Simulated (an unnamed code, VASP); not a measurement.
# Two plane-wave programs on GaP

The input INCAR:

```
SYSTEM = GaP
ALGO     = Normal         ! electronic algorithm
EDIFF    = 1E-6           ! SCF threshold, eV
EDIFFG   = -0.04          ! ionic threshold
ENCUT    = 600            ! plane-wave cutoff, eV
GGA      = PE             ! functional
IBRION   = 2              ! ionic algorithm
ISIF     = 3              ! what is computed and relaxed
ISMEAR   = 0              ! smearing method
LASPH    = .TRUE.         ! aspherical terms in the spheres
LCHARG   = .FALSE.        ! write CHGCAR
LREAL    = .FALSE.        ! projectors in reciprocal space
LWAVE    = .FALSE.        ! write WAVECAR
NELM     = 100            ! most SCF steps
NSW      = 90             ! ionic steps
PREC     = Accurate       ! precision mode
SIGMA    = 0.1            ! smearing width, eV
```

The input KPOINTS:

```
k-points
0
G
  6 6 2
  0 0 0
```

Contents of POSCAR:

```
GaP
1.0
    1.7755637200     -3.0753610000      0.0000000000
    1.7755637200      3.0753610000      0.0000000000
    0.0000000000      0.0000000000      8.4221680800
Ga P
3 3
Direct
    0.0000000000      0.5000000000      0.3333336300
    0.5000000000      0.0000000000      0.6666663700
    0.5000000000      0.5000000000      0.0000000000
    0.5000000000      0.0000000000      0.1666663700
    0.0000000000      0.5000000000      0.8333336300
    0.0000000000      0.0000000000      0.5000000000
```

Input for the unnamed code:

```yaml
crystal:
  lattice:
    - [1.77556372, -3.075361, 0.0]
    - [1.77556372, 3.075361, 0.0]
    - [0.0, 0.0, 8.42216808]
  atoms:
    - { symbol: Ga, position: [0.0, 0.5, 0.33333363] }
    - { symbol: Ga, position: [0.5, 0.0, 0.66666637] }
    - { symbol: Ga, position: [0.5, 0.5, 0.0] }
    - { symbol: P, position: [0.5, 0.0, 0.16666637] }
    - { symbol: P, position: [0.0, 0.5, 0.83333363] }
    - { symbol: P, position: [0.0, 0.0, 0.5] }
basis:
  ecutwfc: 420
kpoints:
  mp_grid: { grid: [6, 6, 2] }
hamiltonian:
  xc: pbe
scf:
  occupations: { method: gaussian, width: 0.1 }
  lower_state_search: "off"
output:
  forces: true
  stress: true
  eigenvalues: true
relax:
  adjacent_minimum: "off"
  f_tol: 0.04
  max_steps: 70
  cell: { stress_tol: 0.4 }
```

Alike in both runs: task relaxation of cell and atoms; functional PBE; k mesh 6 × 6 × 2; occupations gaussian, width 0.1 eV; no spin polarisation.

|  | VASP | unnamed code |
| --- | --- | --- |
| version | VASP 6.6.1 | unnamed code |
| potentials or method | VASP PAW PBE potentials, release 64 (Ga_d, P) | scalar-relativistic, plane waves, PAW |
| plane-wave cutoff (eV) | 600 | 420 |
| valence electrons in the cell | 54 | 54 |

The unnamed code gave:

* gap on the k mesh at the Fermi level, each at its own relaxed structure (eV): none
* relaxed volume (Å³/atom): 18.94
* relaxed cell length with the largest relative difference (Å): 3.884
* energy change over the relaxation (meV/atom): -258

Question: Which values does VASP return?

Answer: gap on the k mesh at the Fermi level, each at its own relaxed structure (eV): none; relaxed volume (Å³/atom): 18.97; relaxed cell length with the largest relative difference (Å): 3.888; energy change over the relaxation (meV/atom): -257.

A gap of «none» marks a metal or a gap that the smearing closes.

Caveats: the k mesh is coarse (spacing up to 0.37 Å⁻¹), so the values aren't converged; the volume moved by over 15 % (VASP).

Run times:

- unnamed code: 91 s of wall time on 1 thread of an Intel Xeon at 2.5 GHz (Skylake/Cascade Lake), started by `dft run input.yaml --threads 1 --pin off --max-ram 2560MiB --backend cpu --events-out ev --progress --plain --runs-dir out`.

Each time is that of a single run on a host shared with other jobs, which can slow it. The unnamed code's time covers its whole relaxation, of 5 steps. The unnamed code was a development build.
